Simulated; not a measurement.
**ReO3-type CrF3**

Computed with an electronic-structure code (plane waves, PAW, 420 eV cutoff): PBE+U (U_eff = 3.7 eV on Cr 3d), scalar-relativistic, collinear spin, 6×6×3 k-mesh, Gaussian smearing of 0.05 eV; PAW files: the program's generated set soft_2.

```
CELL_PARAMETERS angstrom
3.85889 0.00000 3.85889
0.00000 3.85889 3.85889
0.00000 0.00000 7.71778
ATOMIC_POSITIONS crystal
Cr 0.00000 0.00000 0.00000
F 0.50000 0.00000 0.75000
F 0.00000 0.00000 0.25000
F 0.00000 0.50000 0.75000
Cr 0.00000 0.00000 0.50000
F 0.50000 0.00000 0.25000
F 0.00000 0.00000 0.75000
F 0.00000 0.50000 0.25000
```

This is a trial structure made by placing the elements on a prototype's sites, so it needn't be the stable form. The ideal cubic cell shuts out tilts of the octahedra, which such structures often take.

Magnetic state: antiferromagnetic, site spin moments Cr 2.42, -2.42 μB.

The run above is the reference. The same cell was run again with other input settings; several of them aren't fit for production, so the rows show the settings' effect and aren't properties of the material.

```tsv
keys changed	outcome	ΔE (meV/atom)	P (GPa)	gap on the mesh (eV)	cell moment (μB)	largest force component (eV/Å)	SCF iterations	rough core-seconds	new warnings
none (reference)	converged	0.0	0.0	3.17	0.00	0.000	–	–	–
hamiltonian.dispersion: "d3bjatm"; kpoints.mp_grid.grid: [6, 6, 3] → [4, 4, 2]	converged	–	-1.3	3.17	0.00	0.000	17	8	–
scf.eigensolver.kind: "davidson"; basis.precision: "f64"; scf.n_extra_bands: 1	converged	0.0	0.0	3.17	0.00	0.000	18	8	–
scf.initial_density.chi_scale: 0.3; accuracy: "low"; basis.ecutrho_ratio: 4 → 9	converged	0.0	0.0	3.17	0.00	0.000	13	13	–
```

These changes also left energy (to 0.1 meV/atom), pressure, gap, moment and forces as in the reference: scf.lower_state_search: "standard".

ΔE is the energy with the smearing extrapolated to zero. It is left out where the change alters the Hamiltonian or the spin treatment. The varied runs start from atomic densities (corrected by the program's trained start where that serves), with the default search for lower states unless a row changes it, while the reference went on from a saved state, so a magnet may end in another state whatever the setting.

**Question.** What happens with these changes: basis.xc_grid: 3; hamiltonian.xc: "pbe" → "rpbe"; scf.algorithm: "density_mixing"?

**Answer.** outcome converged, P (GPa) 3.6, gap on the mesh (eV) 3.23, cell moment (μB) 0.00, largest force component (eV/Å) 0.000, SCF iterations 18, rough core-seconds 9.

**Question.** What happens with these changes: scf.mixing.preconditioner: "local_kerker"; hamiltonian.dispersion: "d3bj"?

**Answer.** outcome converged, P (GPa) -1.4, gap on the mesh (eV) 3.17, cell moment (μB) 0.00, largest force component (eV/Å) 0.000, SCF iterations 19, rough core-seconds 12.

The pair part of a dispersion correction pulls inward (a three-body part mostly pushes out), and in metals and ionic crystals with large ions it often overbinds.

At this volume the pressure is -0.05 GPa.

Of the reference: With a Hubbard U or exact exchange the result depends on the state in which the open shell ends, and a lower one can't be excluded. Site moments are of spin, integrated over atomic spheres.

Hardware used for the timed runs behind this: 2 threads of Intel Xeon Platinum 8375C (Ice Lake). The hosts were shared with other jobs. The program was a development build.
